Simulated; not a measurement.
**Competing defect configurations in α-quartz SiO2, charge 0**

Calculated with an electronic-structure code (density functional theory, PAW, plane waves); no spin–orbit coupling unless a column names it. Supercell Si25O48, charge 0, a = 9.902 Å, b = 9.902 Å, c = 10.886 Å, α = 90.00°, β = 90.00°, γ = 120.00°, the single k point (¼, ¼, ¼) without its symmetry partners. All starts hold the same atoms, so total energies compare directly. Each was relaxed with PBEsol in a fixed cell; other functionals are single points on PBEsol atoms.

Starts (places in fractions of the cell):
- start 1: an added Si started as a split pair with an O atom at (0.427, 0.294, 0.440)
- start 2: Si started in the widest void at (0.500, 0.674, 0.583)
- start 3: Si started at a second open point at (0.502, 0.668, 0.570)
- start 4: an added Si started as a split pair with a Si atom at (0.265, 0.265, 0.500)

Task: Which start is likely to end lowest, and by about how much?

Result: PBEsol: start 4, by 0.34 eV over the next; HSE06: start 4, by 0.28 eV over the next.

| start | PBEsol energy above the lowest (eV) | HSE06 energy above the lowest (eV) | moment (μB; PBEsol, HSE06) | nearest atoms at the end (Å) |
| --- | --- | --- | --- | --- |
| start 1 | 0.34 | 0.28 | 0 (no spin) | O 1.69, Si 2.31, O 2.55, Si 2.85 |
| start 2 | 0.79 | 1.03 | 0 (no spin) | O 1.94, O 1.94, Si 2.40, Si 2.40 |
| start 3 | 0.79 | 1.03 | 0 (no spin) | O 1.94, O 1.94, Si 2.40, Si 2.41 |
| start 4 | 0.00 | 0.00 | 0 (no spin) | O 1.66, O 1.84, O 1.92, Si 2.83 |

The functionals agree on the lowest. By HSE06 the Boltzmann weight of the second against the lowest is about 0.04 at 1000 K, before site counts and vibrations. Two or more spare electrons ran without spin, so states with unpaired spins weren't tried; where they sit decides much of these differences. All ends ran without spin; a pair of light atoms that share a site can have a triplet below.

Nearest atoms count from the first placed atom, else from the first vacant site. Each end is a point of small forces, not tested as a minimum, and a lower structure may exist that no start reached.

Wall times with 73 atoms in the input: HSE06 single point (4 runs), 17 s to 4.2 min each on 2 to 8 threads, plus one NVIDIA GB300 or H100 GPU for 3 of the runs; PBEsol relaxation (4 runs), 16 s to 2.1 min each on 2 to 8 threads, plus one NVIDIA GB300 or H100 GPU for 3 of the runs. They ran on 2 to 8 threads of AMD EPYC 7R13 or Arm Neoverse V2, plus one NVIDIA GB300 or H100 GPU for 6 of the runs. Launch command of the longest: `dft run in.yaml --threads 7 --pin off --max-ram 13300MiB --runs-dir r --events-out ev --progress --plain`. The times give a sense of scale, and aren't a controlled comparison. The hosts were shared, so the times are rough. The program was a development build.
